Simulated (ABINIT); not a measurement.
The system is Al2Cl.

```
CELL_PARAMETERS angstrom
0.00000 2.96262 2.96262
2.96262 0.00000 2.96262
2.96262 2.96262 0.00000
ATOMIC_POSITIONS crystal
Al 0.25000 0.25000 0.25000
Al 0.75000 0.75000 0.75000
Cl 0.00000 0.00000 0.00000
```

The cell was built by a generator and needn't be a form met in nature.

- Program: ABINIT 10.8.3 (patched build)
- Task: relaxation of cell and atoms
- Functional: LDA
- Potentials or basis: PseudoDojo NC SR LDA v0.4 stringent
- Cutoff: 762 eV
- k mesh: 6 × 6 × 6
- Occupations: fermi-dirac, width 0.05 eV
- Spin: no spin polarisation

At the start: pressure 16.5 GPa; volume 17.34 Å³/atom.

Task: Where does the relaxation end?

Result: Over 4 steps the energy falls by 347.4 meV/atom and the volume is 25.46 Å³/atom (+46.9 %); space group Fm-3m (No. 225, to 0.05 Å).

Step by step:
```tsv
step	energy change (eV)	largest force (eV/Å)	pressure (GPa)	volume (Å³)
1	0.0000	0.0000	16.49	52.01
2	-0.2505	0.0000	13.75	54.67
3	-1.0423	0.0000	0.04	76.28
4	-1.0423	0.0000	0.01	76.38
```

Final structure:
```cif
data_structure
_symmetry_space_group_name_H-M 'P 1'
_symmetry_Int_Tables_number 1
_cell_length_a 4.7625
_cell_length_b 4.7625
_cell_length_c 4.7625
_cell_angle_alpha 60.000
_cell_angle_beta 60.000
_cell_angle_gamma 60.000
_cell_volume 76.38
loop_
_atom_site_label
_atom_site_type_symbol
_atom_site_fract_x
_atom_site_fract_y
_atom_site_fract_z
_atom_site_occupancy
Al1 Al 0.25000 0.25000 0.25000 1
Al2 Al 0.75000 0.75000 0.75000 1
Cl1 Cl 0.00000 0.00000 0.00000 1
```

Caveat: the volume moved by over 15 %; an odd number of electrons without spin polarisation forces a metal; a magnetic or distorted state may lie lower.

Timing: the LDA cell relaxation behind this (3 atoms in its input) took 78 s of wall time on one thread of Arm Neoverse V1. Launch command: `abinit run.abi > log 2>&1`. The host was shared with other jobs, which can slow a run.
